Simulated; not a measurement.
# Cu started on a Ca site in rocksalt CaO, 64 atoms, charge +1

Theory: DFT, PBEsol, PAW, plane waves.

Command:

```sh
dft run in.yaml --threads 8 --pin off --max-ram 15200MiB --runs-dir r --events-out ev --progress --plain
```

The input less its lattice and atoms (starting moments on atoms near the defect: 2 μB in all):

```yaml
crystal:
  symmetry: { detect: false }
kpoints:
  mp_grid: { grid: [1, 1, 1], shift: [0.25, 0.25, 0.25] }
hamiltonian:
  xc: pbesol
total_charge: 1
magnetization:
  spin_polarized: true
scf:
  occupations: { method: fermi_dirac, width: 0.01 }
relax:
  f_tol: 0.03
  max_steps: 80
  escape_saddle: false
  adjacent_minimum: "off"
output:
  forces: true
  eigenvalues: true
  populations: true
  charged_corrections: { epsilon: 11.9 }
```

Start:

```
O Ca Cu
1.0
     9.53520    0.00000    0.00000
     0.00000    9.53520    0.00000
     0.00000    0.00000    9.53520
O Ca Cu
32 31 1
Direct
  0.25059 0.00176 0.00049
  0.24970 0.00045 0.49822
  0.24936 0.49960 0.00327
  0.25152 0.49532 0.50134
  0.75197 0.00069 0.00140
  0.74791 0.99589 0.49856
  0.75081 0.50328 0.00307
  0.74727 0.49823 0.50170
  0.99975 0.25306 0.00045
  0.99946 0.25188 0.50092
  0.00122 0.75075 0.00415
  0.00083 0.74993 0.49909
  0.50025 0.25010 0.99875
  0.49831 0.24798 0.49797
  0.49961 0.75109 0.99788
  0.50261 0.75284 0.50289
  0.00065 0.99966 0.24945
  0.99985 0.00276 0.74586
  0.99914 0.50216 0.24932
  0.00031 0.50041 0.74890
  0.49917 0.00133 0.25350
  0.49634 0.99940 0.75153
  0.50276 0.49913 0.24715
  0.49829 0.50200 0.74621
  0.24677 0.25084 0.24665
  0.25048 0.25040 0.74848
  0.24572 0.75208 0.25152
  0.24893 0.75647 0.74983
  0.74614 0.24977 0.24697
  0.75164 0.24698 0.74972
  0.74986 0.74875 0.25170
  0.74905 0.75064 0.74875
  0.00173 0.99654 0.00012
  0.99996 0.99834 0.50236
  0.00023 0.50089 0.00141
  0.99755 0.49784 0.49765
  0.49925 0.99691 0.99887
  0.49723 0.99747 0.49734
  0.50143 0.49999 0.99987
  0.24613 0.24860 0.99994
  0.25044 0.25077 0.50125
  0.24994 0.74747 0.00026
  0.24928 0.75300 0.50001
  0.74803 0.24907 0.99256
  0.75278 0.24976 0.49978
  0.74731 0.75043 0.99835
  0.74907 0.75544 0.50169
  0.24864 0.00127 0.25056
  0.25147 0.99836 0.74889
  0.24987 0.50003 0.24688
  0.25092 0.49692 0.75296
  0.74945 0.00249 0.25234
  0.74983 0.99832 0.75228
  0.74697 0.50143 0.25339
  0.75456 0.50048 0.75189
  0.00439 0.25178 0.25235
  0.00035 0.24717 0.75328
  0.00218 0.75290 0.24972
  0.99876 0.75183 0.75654
  0.50263 0.24693 0.25150
  0.50050 0.24658 0.75298
  0.50023 0.74866 0.25043
  0.50217 0.74674 0.74528
  0.49433 0.49878 0.50401
```

Steps:

```
 step  energy less the first (eV)  largest force component (eV/Å)
start                       0.000                           0.873
    1                      -0.072                           0.960
    2                      -0.714                           0.308
    3                      -0.782                           0.264
    4                      -0.807                           0.009
    5                      -0.807                           0.010
```

A structure on the way, about -0.78 eV from the start:

```xyz
64
Lattice="9.5352 0.0000 0.0000 0.0000 9.5352 0.0000 0.0000 0.0000 9.5352" Properties=species:S:1:pos:R:3 pbc="T T T"
O     2.3941    9.5348    0.0031
O     2.4188    0.0000    4.7708
O     2.4210    4.7670    0.0005
O     2.6156    4.7653    4.7709
O     7.1368    9.5345    0.0026
O     7.1129    0.0004    4.7710
O     7.1117    4.7662    0.0009
O     6.9489    4.7671    4.7714
O     9.5332    2.3964    0.0015
O     9.5348    2.4238    4.7698
O     9.5339    7.1401    0.0026
O     0.0002    7.1118    4.7701
O     4.7642    2.4223    9.5351
O     4.7636    2.5836    4.7706
O     4.7657    7.1130    0.0003
O     4.7665    6.9814    4.7697
O     9.5326    0.0002    2.3973
O     9.5322    9.5349    7.1418
O     9.5336    4.7677    2.4251
O     9.5332    4.7681    7.1128
O     4.7632    0.0029    2.4233
O     4.7634    0.0009    7.1157
O     4.7631    4.7673    2.5615
O     4.7647    4.7663    6.9291
O     2.3905    2.3950    2.3975
O     2.3909    2.3955    7.1425
O     2.3910    7.1384    2.3977
O     2.3926    7.1376    7.1412
O     7.1361    2.3928    2.3984
O     7.1365    2.3939    7.1424
O     7.1369    7.1394    2.3980
O     7.1377    7.1389    7.1425
Ca    9.5322    9.5334    0.0030
Ca    9.5335    0.0001    4.7704
Ca    9.5308    4.7683    0.0028
Ca    9.5253    4.7669    4.7701
Ca    4.7643    9.5335    0.0020
Ca    4.7639    9.5295    4.7702
Ca    4.7660    4.7674    0.0139
Ca    2.3779    2.3801    0.0022
Ca    2.3957    2.3978    4.7709
Ca    2.3799    7.1536    0.0028
Ca    2.3982    7.1364    4.7696
Ca    7.1510    2.3802    0.0001
Ca    7.1329    2.3963    4.7725
Ca    7.1506    7.1538    0.0028
Ca    7.1333    7.1366    4.7708
Ca    2.3784    0.0003    2.3829
Ca    2.3779    9.5339    7.1571
Ca    2.3991    4.7663    2.4004
Ca    2.3945    4.7668    7.1404
Ca    7.1507    0.0000    2.3838
Ca    7.1516    9.5332    7.1568
Ca    7.1292    4.7668    2.4041
Ca    7.1331    4.7680    7.1373
Ca    9.5318    2.3812    2.3821
Ca    9.5312    2.3793    7.1574
Ca    9.5332    7.1533    2.3827
Ca    9.5321    7.1546    7.1572
Ca    4.7648    2.3983    2.3992
Ca    4.7648    2.3959    7.1401
Ca    4.7645    7.1364    2.4035
Ca    4.7656    7.1367    7.1364
Cu    4.7616    4.7627    4.7753
```

End:

```xyz
64
Lattice="9.5352 0.0000 0.0000 0.0000 9.5352 0.0000 0.0000 0.0000 9.5352" Properties=species:S:1:pos:R:3 pbc="T T T"
O     2.3918    9.5350    0.0019
O     2.4174    0.0001    4.7696
O     2.4172    4.7674    0.0018
O     2.5563    4.7670    4.7696
O     7.1387    9.5350    0.0018
O     7.1131    9.5351    4.7696
O     7.1133    4.7674    0.0013
O     6.9794    4.7678    4.7696
O     9.5329    2.3937    0.0017
O     9.5329    2.4193    4.7695
O     9.5330    7.1412    0.0019
O     9.5331    7.1157    4.7696
O     4.7653    2.4193    0.0013
O     4.7648    2.5613    4.7688
O     4.7653    7.1156    0.0014
O     4.7660    6.9808    4.7700
O     9.5328    9.5350    2.3958
O     9.5328    9.5352    7.1431
O     9.5329    4.7673    2.4212
O     9.5324    4.7675    7.1177
O     4.7651    0.0003    2.4217
O     4.7651    0.0000    7.1175
O     4.7651    4.7668    2.5535
O     4.7652    4.7679    6.9753
O     2.3894    2.3916    2.3937
O     2.3899    2.3922    7.1447
O     2.3898    7.1427    2.3943
O     2.3898    7.1428    7.1450
O     7.1402    2.3916    2.3942
O     7.1403    2.3919    7.1448
O     7.1406    7.1427    2.3941
O     7.1408    7.1430    7.1454
Ca    9.5327    9.5348    0.0021
Ca    9.5329    9.5351    4.7696
Ca    9.5325    4.7674    0.0021
Ca    9.5305    4.7673    4.7694
Ca    4.7651    9.5350    0.0019
Ca    4.7649    9.5320    4.7694
Ca    4.7652    4.7673    0.0054
Ca    2.3798    2.3820    0.0019
Ca    2.3976    2.3999    4.7694
Ca    2.3802    7.1525    0.0020
Ca    2.3978    7.1346    4.7696
Ca    7.1502    2.3821    0.0016
Ca    7.1326    2.3998    4.7696
Ca    7.1503    7.1528    0.0021
Ca    7.1327    7.1350    4.7697
Ca    2.3798    9.5351    2.3842
Ca    2.3800    9.5349    7.1549
Ca    2.3979    4.7669    2.4022
Ca    2.3975    4.7673    7.1372
Ca    7.1503    9.5351    2.3844
Ca    7.1504    9.5349    7.1549
Ca    7.1322    4.7673    2.4023
Ca    7.1328    4.7678    7.1372
Ca    9.5328    2.3821    2.3842
Ca    9.5327    2.3821    7.1548
Ca    9.5329    7.1525    2.3844
Ca    9.5329    7.1528    7.1550
Ca    4.7650    2.3998    2.4020
Ca    4.7650    2.3999    7.1369
Ca    4.7652    7.1346    2.4022
Ca    4.7654    7.1349    7.1370
Cu    4.7641    4.7658    4.7722
```

The calculation finished and met its thresholds.

Time: 61 s of wall time on 8 threads of an EPYC 9R45 processor, on a host shared with other runs; peak host memory 3 GiB.

Q: How much energy did the relaxation gain, and which atom moved most?

A: 0.81 eV in 5 steps, from a start with small random displacements; atom 16 (O) moved 0.20 Å, the median atom 0.04 Å (drift of the whole cell removed).

The moment started at 2 μB and ended at 2.0 μB; no other spin state is shown. The one k point has no symmetry partners, which can distort the end along one axis.
